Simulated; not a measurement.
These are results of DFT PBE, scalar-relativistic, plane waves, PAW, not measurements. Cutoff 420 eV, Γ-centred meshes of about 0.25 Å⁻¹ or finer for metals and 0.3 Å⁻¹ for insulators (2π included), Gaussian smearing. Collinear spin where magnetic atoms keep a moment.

Relaxed structures of Cr3As2, with energies over the first row. Coordination counts As atoms around Cr (those within 1.25 times the shortest such distance or 1.15 times the sum of covalent radii; a slash parts the counts of unlike sites).

```csv
#,form,sites,V (Å³/atom),coordination,ΔE (meV/atom),moments
1,P-6m2,"Cr 2h, 1a; As 1b, 1e",14.3,Cr 5/6,0,opposed moments up to 1.7 μB
2,"anti-La2O3 (A sesquioxide) type, P-3m1","Cr 2d, 1a; As 2d",15.5,Cr 4/6,141,ferromagnetic moments up to 2.5 μB
```

A further structure, relaxed alike (ferromagnetic moments up to 1.7 μB):

```cif
data_structure
_symmetry_space_group_name_H-M 'P 1'
_symmetry_Int_Tables_number 1
_cell_length_a 3.5035
_cell_length_b 3.5035
_cell_length_c 6.2449
_cell_angle_alpha 90.000
_cell_angle_beta 90.000
_cell_angle_gamma 90.000
_cell_volume 76.65
loop_
_atom_site_label
_atom_site_type_symbol
_atom_site_fract_x
_atom_site_fract_y
_atom_site_fract_z
_atom_site_occupancy
Cr1 Cr 0.50000 0.00000 0.98381 1
Cr2 Cr 0.00000 0.50000 0.98381 1
Cr3 Cr 0.00000 0.00000 0.30782 1
As1 As 0.00000 0.00000 0.70450 1
As2 As 0.50000 0.50000 0.29007 1
```

Task: Where does it fall in the ranking, and at what energy?

Result: It falls between rows 1 and 2, 96 meV/atom above row 1, with space group P4mm (No. 99) and 15.3 Å³/atom. Counting As atoms around Cr, this cell has Cr 4/5 and row 1 has Cr 5/6. Cr on a site of symmetry 2mm has 4 As at 2.47–2.59 Å, 4 Cr at 2.48 Å and 2 Cr at 2.68 Å; Cr on a site of symmetry 4mm has 5 As at 2.48 Å and 4 Cr at 2.68 Å; As on its first site is surrounded by 5 Cr at 2.47–2.48 Å; As on its second site is surrounded by 8 Cr at 2.48–2.59 Å.

Another magnetic order may lie lower. Cells relaxed within their symmetry can be saddle points.

Wall-clock times, where recorded: PBE cell relaxation (3 runs, 5 atoms), 3.6 to 9.7 min each on one thread; PBE phonon run, 14 min on 3 threads. They ran on Arm Neoverse V1. Launch command of the longest: `dft run input.yaml --threads 3 --pin off --max-ram 7680MiB --backend cpu --events-out ev --progress --plain --runs-dir out`. Each time covers all that its run computed. The hosts were shared with other jobs. The program was a development build.
